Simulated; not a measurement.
The calculation used DFT PBE, scalar-relativistic, plane waves, PAW. All cells share a 420 eV cutoff and Γ-centred k meshes spaced at most about 0.3 Å⁻¹ (about 0.25 or finer for metals, 2π included). No spin polarisation.

All energies are static (0 K, no zero-point motion).

Problem. Order these relaxed structures of LiZr2N2 by energy, lowest first, with the energy over the lowest of them.
A. Space group Cmmm (No. 65), orthorhombic, a = 6.017 Å, b = 9.898 Å, c = 2.893 Å. Li has 2 N at 1.89 Å; Zr is surrounded by 4 N at 2.25 Å, 1 Zr at 2.64 Å and 2 Zr at 2.89 Å; N has 1 Li at 1.89 Å, 1 N at 2.23 Å and 4 Zr at 2.25 Å.
B. Space group I4/mmm (No. 139), tetragonal, a = 3.953 Å, c = 10.343 Å. Around Li lie 8 N at 3.25 Å and 10 Zr at 3.30–3.43 Å; Zr has 4 N at 2.15 Å, 4 Zr at 3.26 Å and 5 Li at 3.30–3.43 Å; around N lie 4 Zr at 2.15 Å, 4 N at 2.80 Å and 4 Li at 3.25 Å.

Solution. B (0 meV/atom), A (887 meV/atom). Counting N atoms around Li and Zr (those within 1.25 times the shortest such distance or 1.15 times the sum of covalent radii; the shortest distance is added where it is long for a bond): B has Li 8 from 3.3 Å, Zr 4; A has Li 2, Zr 4. Both come from invented guesses. The lowest form computed isn't among them: it has space group R-3m (No. 166), 15.0 Å³/atom and lies 20 meV/atom below the best shown.

A magnetic state wasn't ruled out in cells without spin, among them I4/mmm, Cmmm. Cells relaxed within their symmetry can be saddle points. Some structure types and database cells were kept out of the candidates from the start, so a known form may be missing.
